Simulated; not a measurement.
## Energy ranking of MgSi₃N structures

Theory: DFT PBE, scalar-relativistic, plane waves, PAW. Settings: cutoff 420 eV, Γ-centred meshes spaced at most about 0.3 Å⁻¹, and about 0.25 Å⁻¹ or finer for metals (2π included), Gaussian smearing. Spin is collinear in cells that carry moments; the others ran without spin or lost their moments.

The zero of energy is the elements' standard structures at the same level (N₂ as a molecule); no fitted shifts are applied.

All energies are static (0 K, no zero-point motion). The comparison covers the computed candidates alone. Another magnetic order may lie lower.

Invented guesses were relaxed alike, and ends that match in structure, energy and magnetic state were merged. ΔE counts from the first row. Coordination counts Mg or Si atoms around N (for each partner element, those within 1.25 times its shortest distance or 1.15 times the sum of covalent radii, where it is the nearest in units of that sum or under 1.3; the shortest distance is added where it is long for a bond). The ends were matched against large subsets of the Crystallography Open Database and the Materials Project, so a missing match doesn't prove that a structure is unreported.

```tsv
#	reached from	type and space group	atoms	Å³/atom	coordination	ΔE (meV/atom)	gap on mesh (eV)	moments	in databases
1	a relaxed cell, shaken at random and relaxed again	Pm (No. 6)	5	16.4	N 4	0	0.00	none	no match
2	random cell	Cmmm (No. 65)	5	19.8	N 2	528	0.00	none	no match
3	PrBPt3 type (P4mm)	P4mm (No. 99)	5	14.3	N 1	543	0.00	none	no match
4	Sc3BPb type (Pm-3m)	antiperovskite, Pm-3m (No. 221)	5	14.4	N 6	647	0.00	none	no match
5	random cell	P6/mmm (No. 191)	5	17.2	N 2	762	0.00	none	no match
6	RbTaO3 type (Pm-3m)	antiperovskite, Pm-3m (No. 221)	5	23.9	N 12 from 3.5 Å	2220	0.00	parallel, 2.2 μB	no match
```

The lowest: Space group Pm (No. 6), monoclinic, a = 4.893 Å, b = 2.977 Å, c = 5.914 Å, β = 107.7°. Mg is surrounded by 2 N at 2.07 Å and 2 Si at 2.74 Å; Si on its first site has 1 N at 1.76 Å and 2 Si at 2.46–2.54 Å; around Si on its second site lie 1 N at 1.74 Å, 1 Si at 2.33 Å and 2 Mg at 2.74 Å; around Si on its third site lie 3 Si at 2.33–2.54 Å; N is surrounded by 2 Si at 1.74–1.76 Å and 2 Mg at 2.07 Å. Its energy over the elements is −0.04 eV/atom. A negative formation energy is needed for stability but isn't enough: competing phases decide. An observed structure of this formula, if there is one, may be missing.

```yaml
crystal:
  lattice:
    - [4.89285, 0.00000, 0.00000]
    - [0.00000, 2.97674, 0.00000]
    - [-1.79872, 0.00000, 5.63425]
  atoms:
    - { symbol: Mg, position: [0.14711, 0.50000, 0.06038] }
    - { symbol: Si, position: [0.95483, 0.00000, 0.41606] }
    - { symbol: Si, position: [0.52733, 0.00000, 0.90952] }
    - { symbol: Si, position: [0.49733, 0.00000, 0.50844] }
    - { symbol: N, position: [0.87341, 0.00000, 0.10560] }
```

The second: Space group Cmmm (No. 65), orthorhombic, a = 4.649 Å, b = 8.253 Å, c = 5.169 Å. Mg has 2 Si at 2.58 Å; Si on a site of symmetry m2m is surrounded by 1 N at 1.73 Å, 3 Si at 2.39–2.42 Å and 2 Si at 2.90 Å; Si on a site of symmetry mmm has 2 N at 2.32 Å, 2 Si at 2.39 Å, 2 Mg at 2.58 Å and 4 Si at 2.90 Å; N has 2 Si at 1.73 Å and 2 Si at 2.32 Å. Counting Mg or Si atoms around N, the first has N 4 and the second has N 2. The first holds Si–Si chains (shortest 2.33 Å); the second holds Si–Si nets (shortest 2.39 Å). Shaken at random and relaxed again, row 5 falls into row 1, 0.76 eV/atom lower, so it is a saddle point or a shallow minimum. Cells without such a test can be saddle points. Some types were kept out of the candidates beforehand, so the set may lack a known form.
